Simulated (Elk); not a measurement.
# Band table of a virtual crystal with nuclear charges 45.72

```
cell (Å)
  0.0000 1.9574 1.9574
  1.9574 0.0000 1.9574
  1.9574 1.9574 0.0000
atom  nuclear charge  fractional position
  1  45.72  0.0000 0.0000 0.0000
```

This is a prototype cell at a chosen volume, and whether it is the ground state is a separate question.

Level of theory: DFT with PBE, scalar-relativistic, in Elk 11.2.3 (with local patches); a Γ-centred 17×17×17 k mesh, Fermi–Dirac smearing of 0.054 eV, R·Kmax = 7.5, lmax = 8, sphere radii Z=45.72 2.42 bohr, no spin polarisation. all-electron APW+lo with Dirac cores.

This run: fcc structure.

Fractional nuclear charges stand for the mean of neighbouring elements (virtual-crystal approximation).

Elk's basis wasn't converged run by run.

Path points, in fractions of the reciprocal vectors: Γ (0.000, 0.000, 0.000), X (0.500, 0.000, 0.500), U (0.625, 0.250, 0.625), K (0.375, 0.375, 0.750), L (0.500, 0.500, 0.500), W (0.500, 0.250, 0.750). The distance column jumps between branches of the path. Levels in eV from the Fermi level; bands 5 to 10, counted from the lowest band of the run. The gap is zero.

```
# k(1/Å) point b5 b6 b7 b8 b9 b10
0.000 Γ -7.17 -2.80 -2.80 -2.80 -1.15 -1.15
0.229 - -6.92 -2.93 -2.68 -2.68 -1.29 -1.09
0.459 - -6.23 -3.30 -2.35 -2.35 -1.64 -0.94
0.688 - -5.32 -3.79 -1.90 -1.81 -1.81 -0.71
0.917 - -4.82 -4.29 -1.37 -1.14 -1.14 -0.44
1.146 - -4.98 -4.71 -0.42 -0.42 -0.20 0.24
1.376 - -5.26 -4.98 0.00 0.18 0.18 2.18
1.605 X -5.38 -5.07 0.06 0.41 0.41 3.24
1.794 - -5.27 -4.97 -0.11 -0.07 0.36 3.93
1.983 - -5.02 -4.64 -1.05 -0.43 0.21 5.36
2.172 U -4.71 -4.13 -1.93 -0.87 -0.07 7.06
3.155 K -4.71 -4.13 -1.93 -0.87 -0.07 7.06
3.368 - -4.29 -3.54 -2.70 -1.34 -0.44 5.71
3.581 - -3.92 -3.22 -3.18 -1.68 -0.88 3.60
3.794 - -3.96 -3.48 -2.94 -1.85 -1.37 1.80
4.006 - -4.60 -3.50 -2.63 -1.83 -1.82 0.38
4.219 - -5.50 -3.34 -2.43 -2.22 -1.64 -0.58
4.432 - -6.36 -3.09 -2.53 -2.50 -1.43 -1.03
4.645 - -6.96 -2.88 -2.73 -2.70 -1.23 -1.14
4.858 Γ -7.17 -2.80 -2.80 -2.80 -1.15 -1.15
5.089 - -6.92 -2.88 -2.71 -2.71 -1.19 -1.19
5.321 - -6.24 -3.03 -2.53 -2.53 -1.21 -1.21
5.553 - -5.48 -2.85 -2.49 -2.49 -0.99 -0.99
5.784 - -5.20 -2.61 -2.61 -1.74 -0.52 -0.52
6.016 - -5.24 -2.77 -2.77 -0.09 -0.09 -0.07
6.247 L -5.29 -2.83 -2.83 0.08 0.08 0.92
6.437 - -5.17 -2.93 -2.72 -0.72 0.06 1.89
6.626 - -4.82 -3.21 -2.39 -1.65 0.01 3.30
6.815 - -4.35 -3.59 -2.40 -1.91 -0.05 4.82
7.004 - -3.95 -3.87 -2.93 -1.43 0.00 6.40
7.193 - -4.21 -3.50 -3.24 -1.25 0.25 7.94
7.382 W -4.30 -3.35 -3.35 -1.26 0.40 8.83
7.583 - -4.51 -4.10 -2.41 -1.00 0.41 7.14
7.784 - -4.92 -4.64 -1.34 -0.51 0.41 5.47
7.984 - -5.25 -4.97 -0.23 -0.10 0.41 4.00
8.185 X -5.38 -5.07 0.06 0.41 0.41 3.24
```

The Elk run behind this needed 15 s of wall time on one thread of Arm Neoverse V2. The command was `OMP_NUM_THREADS=1 elk`. The host was shared with other jobs, which can slow a run.
